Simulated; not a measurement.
ZrPt: pressure and formation energy against volume per atom

All results are calculated. Plane-wave density functional theory, PAW datasets, Gaussian smearing 0.05 eV: one cell in which all forces lie under 0.002 eV/angstrom; stress (xx yy zz yz xz xy) and pressure positive in compression; site moments are of spin alone; formation energy from the elements run alike, uncorrected.

Cell of the first row (space group Pm-3m, No. 221):
```
cell vectors (Å)
   3.2959     0.0000     0.0000
   0.0000     3.2959     0.0000
   0.0000     0.0000     3.2959
atoms (fractions of the cell vectors)
Zr  0.00000  0.00000  0.00000
Pt  0.50000  0.50000  0.50000
```

Settings of every row: paw set soft_2; functional r2SCAN; spin treatment none; moment partition spheres; spin axis none; wave cutoff 500 eV; k mesh 10x10x10; SCF start atoms; lower state search light; symmetry use detected.

Atom first moment, atom hubbard u: 0 on all atoms.

Limits: formation energy without spin-orbit coupling on heavy elements.

| row | volume per atom (Å³) | pressure (GPa) | formation energy (eV per atom) |
| --- | --- | --- | --- |
| 1 | 17.902 | 8.04 | -0.9716 |
| 2 | 18.275 | 3.79 | -0.9853 |
| 3 | 18.619 | 0.28 | -0.9895 |
| 4 | 18.648 | 0.00 | -0.9895 |
| 5 | 18.818 | -1.59 | -0.9886 |
| 6 | 18.872 | -2.08 | -0.9879 |
| 7 | 19.021 | ? | ? |
| 8 | 19.394 | -6.41 | -0.9738 |
| 9 | 19.954 | -10.40 | -0.9442 |

Question: what pressure and formation energy should row 7 give?

Worked fit of pressure. Take u = (V_r/V)^(2/3) − 1 with V_r = 18.733 Å³ an atom, which is twice the finite (Eulerian) strain; such expansions in the strain, on which the Birch-Murnaghan equation of state is built, carry the rest volume and the bulk modulus. The shown rows have u = 0.03071, 0.01664, 0.00408, 0.00304, -0.00301, -0.00492, -0.02285, -0.04122. Least squares give pressure = −0.805 + 262.54 × u + 784.5 × u² + 1506 × u³ GPa; a parabola predicts inner rows, each left out in turn, worse (root mean square 0.017 against 0.004 GPa). All shown rows lie on it to the printed digit. The pressure vanishes at u = 0.0030, or V = 18.65 Å³ an atom, and there the bulk modulus at fixed shape and fractions is B = −V dP/dV = (2/3)(1 + u) dP/du = 179 GPa. The withheld row has u = -0.01012, so the fit gives −0.805 + 262.54 × (-0.01012) + 784.5 × (-0.01012)² + 1506 × (-0.01012)³ = -3.38 GPa.

The calculation gave -3.38 GPa. The fit meets it to the printed digit.

Worked fit of formation energy. Take u = (V_r/V)^(2/3) − 1 with V_r = 18.733 Å³ an atom, which is twice the finite (Eulerian) strain; such expansions in the strain, on which the Birch-Murnaghan equation of state is built, carry the rest volume and the bulk modulus. The shown rows have u = 0.03071, 0.01664, 0.00408, 0.00304, -0.00301, -0.00492, -0.02285, -0.04122. Least squares give formation energy = −0.98926 − 0.1513 × u + 23.301 × u² + 11.1 × u³ eV per atom; a parabola predicts inner rows, each left out in turn, worse (root mean square 0.00013 against 5.5e-05 eV per atom). The rows lie off it by 0.0000, 0.0000, 0.0000, 0.0000, 0.0000, 0.0001, 0.0000, 0.0000. The withheld row has u = -0.01012, so the fit gives −0.98926 − 0.1513 × (-0.01012) + 23.301 × (-0.01012)² + 11.1 × (-0.01012)³ = -0.9854 eV per atom.

The calculation gave -0.9853 eV per atom. The fit lies 0.0001 eV per atom (0.22 % of the column's range) below it, one unit of the last digit.

Time and hardware: 9 timed runs behind this (r2SCAN single point; inputs of 2 atoms) needed 3.4 to 15 s of wall time each (median 4 s), on 2 threads of Arm Neoverse V1. Launch command: `dft run input.yaml --threads 2 --pin off --max-ram 2662MiB --backend cpu --events-out ev --progress --plain --runs-dir out`. The hosts were shared with other jobs. The program was a development build.
